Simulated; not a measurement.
# LuGe2 (AlB2 type): other levels of theory at one geometry

An exercise on one series of results from a longer session: the logs are not shown, and one member is left open.

Program: an electronic-structure code. Level of theory: DFT at several levels, plane waves, PAW. These are calculated values, not measurements.

1 further run of the same task is left out (it didn't finish). Runs told in other sessions of the task aren't counted.

## Starting point

The structure is hexagonal, space group P6/mmm (No. 191). The conventional cell has a = 4.401 Å, b = 4.401 Å, c = 3.759 Å, α = 90.00°, β = 90.00°, γ = 120.00°. Around Lu (site symmetry 6/mmm) lie 12 Ge at 3.16 Å. Ge (site symmetry -6m2) is surrounded by 3 Ge at 2.54 Å and 6 Lu at 3.16 Å.

Structure file:

```xyz
3
Lattice="4.4010 0.0000 0.0000 -2.2005 3.8114 0.0000 0.0000 0.0000 3.7587" Properties=species:S:1:pos:R:3 pbc="T T T"
Lu    0.0000    0.0000    0.0000
Ge    0.0000    2.5409    1.8794
Ge    2.2005    1.2705    1.8794
```

This cell comes from an earlier session at PBE: 21.017 Å³/atom at 0.01 GPa, on a 10×10×8 mesh, metallic.

Levels to run: PBE+SOC; r²SCAN; PBEsol; LDA; HSE06. Hardware: 2 threads of Arm Neoverse V2, shared host.

Set-up of the first run:

The input, input.yaml:

```yaml
crystal:
  lattice:
    - [4.4010479618, 0.0, 0.0]
    - [-2.2005239809, 3.8114193382, 0.0]
    - [0.0, 0.0, 3.7587261958]
  atoms:
    - { symbol: Lu, position: [0.0, 0.0, 0.0] }
    - { symbol: Ge, position: [0.3333333333, 0.6666666667, 0.5] }
    - { symbol: Ge, position: [0.6666666667, 0.3333333333, 0.5] }
basis:
  ecutwfc: 420
  ecutrho_ratio: 4
kpoints:
  mp_grid: { grid: [10, 10, 8] }
hamiltonian:
  xc: pbe
scf:
  occupations: { method: gaussian, width: 0.05 }
output:
  forces: true
  stress: true
  eigenvalues: true
  populations: true
  hubbard: { sites: [{ species: Lu, l: f }] }
  dos: { projected: true, de: 0.02 }
  write_density: true
  write_potential: true
  elf: true
  volumetric_format: npy
magnetization:
  noncollinear: true
  spin_orbit: true
```

Run with:

```console
dft run input.yaml --threads 2 --pin off --max-ram 2662MiB --backend cpu --events-out ev --progress --plain --runs-dir out
```

Among the steps run: PBE+SOC; r²SCAN; PBEsol; LDA; HSE06.

One table of the session follows, with a row left open; its other results are not shown here.

| level | pressure (GPa) |
| --- | --- |
| PBE | 0.0 |
| LDA | -6.0 |
| PBEsol | -3.5 |
| PBE+SOC | -0.1 |
| r²SCAN | -2.2 |
| HSE06 | ? |

**Question.** Estimate the row for HSE06.

The run gave: pressure (GPa): -0.4. In the column «pressure (GPa)» it lies between r²SCAN (-2.2) and PBE+SOC (-0.1).

The pressure runs from -6.0 GPa (LDA) to 0.0 GPa (PBE); a negative pressure means that level wants a smaller cell, a positive one a larger cell. Total energies of different levels have different zeros and can't be compared.

To keep in mind: Warnings in the runs' records: stress exchange threshold loose, filled band counts differ across k points, stress scf threshold loose.

Wall times with 3 atoms in the input: PBEsol single point, 5.9 s; LDA single point, 6.5 s; r2SCAN single point, 16 s; PBE single point, 26 s; PBE single point with spin-orbit coupling, 56 s; HSE06 single point, 79 s. They ran on 2 threads of Arm Neoverse V2. Each time covers all that its run computed. The machines were shared with other jobs. The program was a development build.
